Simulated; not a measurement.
Input and command of a plane-wave DFT calculation:

```yaml
crystal:
  lattice:
    - [5.6552822814, 0.0, 0.0]
    - [0.0, 5.6552822814, 0.0]
    - [0.0, 0.0, 5.6552822814]
  atoms:
    - { symbol: Ga, position: [0.0, 0.5, 0.25] }
    - { symbol: Ga, position: [0.0, 0.5, 0.75] }
    - { symbol: Ga, position: [0.25, 0.0, 0.5] }
    - { symbol: Ga, position: [0.75, 0.0, 0.5] }
    - { symbol: Ga, position: [0.5, 0.75, 0.0] }
    - { symbol: Ga, position: [0.5, 0.25, 0.0] }
    - { symbol: Sb, position: [0.0, 0.0, 0.0] }
    - { symbol: Sb, position: [0.5, 0.5, 0.5] }
basis:
  ecutwfc: 420
kpoints:
  mp_grid: { grid: [8, 8, 8] }
hamiltonian:
  xc: pbe
scf:
  occupations: { method: gaussian, width: 0.1 }
output:
  forces: true
  stress: true
  eigenvalues: true
  write_density: true
  write_potential: true
  elf: true
  volumetric_format: npy
relax:
  adjacent_minimum: "off"
  f_tol: 0.01
  max_steps: 80
  cell: { stress_tol: 0.05 }
```

```bash
dft run input.yaml --threads 1 --pin off --max-ram 2560MiB --backend cpu --events-out ev --progress --plain --runs-dir out
```

Processor: Intel(R) Xeon(R) Platinum 8259CL CPU @ 2.50GHz (Skylake/Cascade Lake), 1 thread, on a host shared with other jobs.

Task: Estimate time, memory and problem size.

Result: About 75 s on 1 thread of Intel(R) Xeon(R) Platinum 8259CL CPU @ 2.50GHz (Skylake/Cascade Lake) (shared host), peak memory 0.68 GiB. It solves 65 bands at 35 k points (the mesh reduced by the symmetry that the task leaves, which can be less than the crystal's) with about 3575 plane waves (on the last cell), in 12 SCF iterations over 2 ionic steps.
